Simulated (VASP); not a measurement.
# VASP 6.6.1 run: HgSe

INCAR

```
LDAU = .TRUE.
LDAUL = 2 -1
SIGMA = 0.02
ISMEAR = -1
LDAUU = 8.0 0
IBRION = -1
LASPH = .TRUE.
LMAXMIX = 4
ENCUT = 520
NBANDS = 16
ISIF = 2
NELM = 50
ISYM = 0
PREC = Accurate
ALGO = VeryFast
LDAUTYPE = 2
LWAVE = .FALSE.
LCHARG = .FALSE.
LREAL = .FALSE.
NSW = 0
EDIFF = 1E-7
LDAUJ = 0 0
GGA = PE
```

KPOINTS

```
KPOINTS created by Atomic Simulation Environment
0
Gamma
4 4 4
0 0 0
```

POSCAR

```
Hg Se
 1.0000000000000000
    -0.0000000000000000    3.0926650971584833    3.0926650971584833
     3.0926650971584833    0.0000000000000000    3.0926650971584833
     3.0926650971584833    3.0926650971584833    0.0000000000000000
 Hg  Se
   1   1
Cartesian
  0.0000000000000000  0.0000000000000000  0.0000000000000000
  1.5463325485792414  1.5463325485792414  1.5463325485792414
```

The recommended PBE PAW datasets give the neutral cell 18 valence electrons.

Command

```
mpirun -np 1 vasp_std
```

OSZICAR

```
N       E                     dE             d eps       ncg     rms          rms(c)
RMM:   1     0.195665917156E+03    0.19567E+03   -0.54994E+03   576   0.807E+02
RMM:   2     0.429530048100E+02   -0.15271E+03   -0.14673E+03   576   0.201E+02
RMM:   3     0.209612710059E+01   -0.40857E+02   -0.35449E+02   576   0.103E+02
RMM:   4    -0.236897634423E+01   -0.44651E+01   -0.46989E+01   576   0.462E+01
RMM:   5    -0.304269440121E+01   -0.67372E+00   -0.52763E+00   576   0.169E+01
RMM:   6    -0.313013212014E+01   -0.87438E-01   -0.68425E-01   576   0.559E+00
RMM:   7    -0.314224238196E+01   -0.12110E-01   -0.10499E-01   576   0.205E+00
RMM:   8    -0.314428165478E+01   -0.20393E-02   -0.17772E-02   576   0.769E-01
RMM:   9    -0.314462693497E+01   -0.34528E-03   -0.29910E-03  1423   0.308E-01
RMM:  10    -0.314469459299E+01   -0.67658E-04   -0.62157E-04  1402   0.137E-01
RMM:  11    -0.314470210588E+01   -0.75129E-05   -0.65799E-05  1423   0.478E-02
RMM:  12    -0.314470355814E+01   -0.14523E-05   -0.14257E-05  1397   0.220E-02    0.171E+01
RMM:  13    -0.297036622727E+01    0.17434E+00   -0.60366E-01  2299   0.453E+00    0.106E+01
RMM:  14    -0.304237253305E+01   -0.72006E-01   -0.12564E-01  2074   0.281E+00    0.422E+00
RMM:  15    -0.305320270549E+01   -0.10830E-01   -0.45588E-02  1970   0.214E+00    0.430E-01
RMM:  16    -0.305292299728E+01    0.27971E-03   -0.14289E-03  1408   0.334E-01    0.139E-01
RMM:  17    -0.305292115328E+01    0.18440E-05   -0.10140E-04  1339   0.813E-02    0.528E-02
RMM:  18    -0.305292129449E+01   -0.14121E-06   -0.16195E-05  1401   0.385E-02    0.675E-03
RMM:  19    -0.305292267061E+01   -0.13761E-05   -0.20064E-06  1348   0.123E-02    0.689E-03
RMM:  20    -0.305292285820E+01   -0.18759E-06   -0.69436E-07  1365   0.709E-03    0.214E-03
RMM:  21    -0.305292284374E+01    0.14466E-07   -0.45227E-08  1033   0.179E-03
   1 F= -.30529228E+01 E0= -.30523261E+01  d E =-.119347E-02
```

From OUTCAR

```
k-points           NKPTS =     36   k-points in BZ     NKDIM =     36   number of bands    NBANDS=     16

   NELECT =      18.0000    total number of electrons

   dimension x,y,z NGX =    36 NGY =   36 NGZ =   36
   dimension x,y,z NGXF=    72 NGYF=   72 NGZF=   72

  energy-cutoff  :      520.00
  volume of cell :       59.16
      direct lattice vectors                 reciprocal lattice vectors
     0.000000000  3.092665097  3.092665097    -0.161672856  0.161672856  0.161672856
     3.092665097  0.000000000  3.092665097     0.161672856 -0.161672856  0.161672856
     3.092665097  3.092665097  0.000000000     0.161672856  0.161672856 -0.161672856

 k-points in reciprocal lattice and weights: KPOINTS created by Atomic Simulation Env
   0.00000000  0.00000000  0.00000000       0.016
   0.25000000  0.00000000  0.00000000       0.031
   0.00000000  0.25000000  0.00000000       0.031
   0.00000000  0.00000000  0.25000000       0.031
   0.25000000  0.25000000  0.25000000       0.031
   0.50000000  0.00000000  0.00000000       0.016
   0.00000000  0.50000000  0.00000000       0.016
   0.00000000  0.00000000  0.50000000       0.016
   ...

 E-fermi :   0.7970

 k-point     1 :       0.0000    0.0000    0.0000
  band No.  band energies     occupation
      1     -11.7636      2.00000
      2      -9.3208      2.00000
      3      -9.3208      2.00000
      4      -9.3208      2.00000
      5      -8.8216      2.00000
      6      -8.8216      2.00000
      7       0.4159      2.00000
      8       0.7831      1.33334
      9       0.7831      1.33333
     10       0.7831      1.33333
     11       6.9623      0.00000
     12       6.9623      0.00000
     13       6.9623      0.00000
     14       9.6858      0.00000
     15      11.5946      0.00000
     16      12.6342      0.00000

 k-point     2 :       0.2500    0.0000    0.0000
  band No.  band energies     occupation
      1     -11.7264      2.00000
      2      -9.2662      2.00000
      3      -9.2662      2.00000
      4      -8.9407      2.00000
      5      -8.8216      2.00000
      6      -8.8216      2.00000
      7      -2.1694      2.00000
      8       0.4241      2.00000
      9       0.4241      2.00000
     10       2.3928      0.00000
     11       6.6142      0.00000
     12       7.4299      0.00000
     13       7.4299      0.00000
     14      10.6875      0.00000
     15      10.7335      0.00000
     16      10.7335      0.00000

 k-point     3 :       0.0000    0.2500    0.0000
  band No.  band energies     occupation
      1     -11.7264      2.00000
      2      -9.2662      2.00000
      3      -9.2662      2.00000
      4      -8.9407      2.00000
      5      -8.8216      2.00000
      6      -8.8216      2.00000
      7      -2.1694      2.00000
      8       0.4241      2.00000
      9       0.4241      2.00000
     10       2.3928      0.00000
     11       6.6142      0.00000
     12       7.4299      0.00000
     13       7.4299      0.00000
     14      10.6893      0.00000
     15      10.7335      0.00000
     16      13.8187      0.00000

 ...

  Total        0.1103620      0.1103644      0.1103621      0.0000020     -0.0000010      0.0000023
  in kB        2.9888321      2.9888960      2.9888355      0.0000529     -0.0000283      0.0000630
  external PRESSURE =       2.9888545 kB  Pullay stress =       0.0000000 kB

 POSITION                                       TOTAL-FORCE (eV/Angst)
 -----------------------------------------------------------------------------------
      0.00000      0.00000      0.00000        -0.000002     -0.000000     -0.000001
      1.54633      1.54633      1.54633         0.000002      0.000000      0.000001
 -----------------------------------------------------------------------------------
    total drift:                                0.000001      0.000001      0.000000

  FREE ENERGIE OF THE ION-ELECTRON SYSTEM (eV)
  ---------------------------------------------------
  free  energy   TOTEN  =        -3.0529228437 eV

  energy  without entropy=       -3.0517293781  energy(sigma->0) =       -3.05232611
```

It converged. Results: gap between bands v and c on the k mesh 0.00 eV; least direct gap on the k mesh 0.00 eV; pressure 0.3 GPa. Band v is the last that the valence electrons fill when counted band by band, and c is the next.

On sound settings PBE gives a gap of 0.00 eV on its mesh and a pressure of 1.9 GPa for the intended cell.

The run took about 50 s on one core of a shared host (Intel Xeon Platinum 8488C) and held 0.22 GiB at most.
